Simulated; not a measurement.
# Rb2Ag: from a trial structure to a relaxed crystal

The calculation used an electronic-structure code, DFT r2SCAN, scalar-relativistic, plane waves, PAW. Cutoff 500 eV, Γ-centred k mesh, Gaussian smearing, no spin polarisation in the final step.

This is the end of a relaxation of cell and atoms.

```
CELL_PARAMETERS angstrom
6.18776 0.00000 0.00000
-3.09388 5.35876 0.00000
0.00000 0.00000 4.06001
ATOMIC_POSITIONS crystal
Rb 0.33333 0.66667 0.50000
Rb 0.66667 0.33333 0.50000
Ag 0.00000 0.00000 0.00000
```

Formation energies are uncorrected and refer to the elements' standard structures at the same level.

**Question.** What space group does it have?

**Answer.** P6/mmm (No. 191). Conventional cell: a = 6.188 Å, c = 4.060 Å. Around Rb lie 3 Rb at 3.57 Å, 2 Rb at 4.06 Å and 6 Ag at 4.11 Å; around Ag lie 2 Ag at 4.06 Å and 12 Rb at 4.11 Å.

**Question.** What is its formation energy per atom?

**Answer.** 0.26 eV/atom.

**Question.** Is it a metal?

**Answer.** Yes, bands cross the Fermi level on the 12×12×12 mesh.

The final run used a 12×12×12 mesh on its 3-atom cell and 0.10 eV smearing. The k mesh leaves about 4 meV/atom of noise in metals. The cell came from a trial start, so Rb2Ag may not exist in this structure.

Cost: 3 runs of about 4.8 core-minutes in all, on Arm Neoverse V1 (shared hosts).